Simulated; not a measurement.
Here is an unrelaxed guess for As₂Se₃.

```
CELL_PARAMETERS angstrom
4.34158 0.00000 0.00000
0.00000 4.34158 0.00000
0.00000 0.00000 6.39462
ATOMIC_POSITIONS crystal
As 0.00000 0.00000 0.72113
As 0.50000 0.50000 0.28981
Se 0.50000 0.00000 0.99346
Se 0.00000 0.50000 0.99346
Se 0.00000 0.00000 0.27214
```

The calculation used DFT PBE, scalar-relativistic, plane waves, PAW. Settings: cutoff 420 eV, Γ-centred mesh 4×4×4 on the computed 5-atom cell, Gaussian smearing of 0.10 eV; no spin polarisation.

Energies over the elements count from the elements' standard structures at the same level, with no fitted energy shifts.

**Question.** How far from equilibrium is it?

**Answer.** The pressure is 2.1 GPa (the mean over three directions, positive in compression), the largest force is 1.54 eV/Å, and the energy is +0.66 eV/atom against the elements. The shortest distance is 2.78 Å.

**Question.** How much does it gain on relaxing, and where does it end?

**Answer.** Relaxing gains about 0.48 eV/atom (the start's value is from the coarse mesh, so the gain is rough) in 17 ionic steps and ends at +0.18 eV/atom on the finer mesh. The symmetry stays P4mm (No. 99). The volume per atom grows by 22.7 %, from 24.1 to 29.6 Å³. The shortest distance goes from 2.78 Å (As–Se) to 2.26 Å (As–Se). The ratio c/a of the conventional cell changes by a factor of 0.83. Conventional cell: a = 4.937 Å, c = 6.065 Å. Around As on its first site lie 1 Se at 2.26 Å and 4 Se at 2.66 Å; As on its second site has 4 Se at 2.68 Å; Se on a site of symmetry 2mm has 4 As at 2.66–2.68 Å; 1 more site not described.

The last run used an 8×8×6 mesh (in the run's order of axes) for its 5-atom cell and Gaussian smearing of 0.10 eV. No dispersion correction is applied, so the spacing and binding between layers, chains or molecules are poorly described. The reference forms of As and Se are held partly by dispersion forces, which this level lacks. The relaxation can't lower the symmetry of the start. A structure relaxed within its symmetry needn't be a true minimum. Another cell of As2Se3 relaxed alike, in P-3m1, lies 291 meV/atom lower, so this cell isn't the stable form at this level.

Wall times with 5 atoms in the input, where recorded: PBE single point, 7 s; PBE cell relaxation (3 runs), 1.8 to 4 min each. They ran on one thread of Arm Neoverse V2. Launch command: `dft run input.yaml --threads 1 --pin off --max-ram 2560MiB --backend cpu --events-out ev --progress --plain --runs-dir out`. Each time covers all that its run computed. The hosts were shared, and the program was a development build.
